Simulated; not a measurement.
Method: DFT PBE, scalar-relativistic, plane waves, PAW. All cells share a 420 eV cutoff and Γ-centred k meshes spaced about 0.3 Å⁻¹ or finer (0.25 for metals, 2π included). Collinear spin where magnetic atoms keep a moment.

Temperature and zero-point effects are left out.

Two forms of NbAgTe2Br3 were relaxed alike.

A. (no moments)

```
CELL_PARAMETERS angstrom
5.57057 0.00000 0.00000
0.00000 6.56576 4.30339
0.00000 -6.56576 4.30339
ATOMIC_POSITIONS crystal
Nb 0.50000 0.27894 0.27894
Ag 0.00000 0.01445 0.01445
Te 0.00000 0.32134 0.32134
Te 0.50000 0.58315 0.58315
Br 0.00000 0.72076 0.72076
Br 0.50000 0.31464 0.97889
Br 0.50000 0.97889 0.31464
```

B. (ferromagnetic moments up to 0.5 μB)

```
CELL_PARAMETERS angstrom
3.77814 0.00000 0.00000
0.00000 4.43026 7.38526
0.00000 -4.43026 7.38526
ATOMIC_POSITIONS crystal
Nb 0.00000 0.15433 0.15433
Ag 0.00000 0.94127 0.94127
Te 0.50000 0.11173 0.42186
Te 0.50000 0.42186 0.11173
Br 0.00000 0.77094 0.77094
Br 0.00000 0.28242 0.81744
Br 0.00000 0.81744 0.28242
```

Question: Which form is favoured at zero pressure, and by what margin per atom?

Answer: B is lower, by 100 meV/atom. A has space group Amm2 (No. 38), 45.0 Å³/atom and no gap on its mesh; B has space group Amm2 (No. 38), 35.3 Å³/atom and no gap. Counting Br or Te atoms around Ag and Nb (for each partner element, those within 1.25 times its shortest distance or 1.15 times the sum of covalent radii, where it is the nearest in units of that sum or under 1.3), A has Nb 5, Ag 2 and B has Nb 6, Ag 3. B holds Te–Te pairs (shortest 2.75 Å); in A the shortest Te–Te distance is 3.58 Å. Their magnetic states differ too, which can make part of the margin. Both come from trial cells of a structure search.

Weakly bound directions are ill-defined at this level, which has no dispersion term (Amm2 at 45.0 Å³/atom, Amm2 at 35.3 Å³/atom), and this can change margins and order among such cells. Spin–orbit coupling, which can matter for Te, is left out. In Amm2 at 45.0 Å³/atom an odd number of electrons in the primitive cell allows no gap without spin; a larger cell or a magnetic state could open one. Another magnetic order may lie lower. Trial moments fell under 0.15 μB along the way in Amm2; another start might hold them. Cells relaxed within their symmetry can be saddle points.

Wall-clock times with 7 atoms in the input, where recorded: PBE single point (2 runs), 75 s to 1.8 min each; PBE cell relaxation (2 runs), 84 s to 10 min each. They ran on one thread of Arm Neoverse V2. Launch command: `dft run input.yaml --threads 1 --pin off --max-ram 2560MiB --backend cpu --events-out ev --progress --plain --runs-dir out`. Each time covers all that its run computed. The hosts were shared with other jobs. The program was a development build.
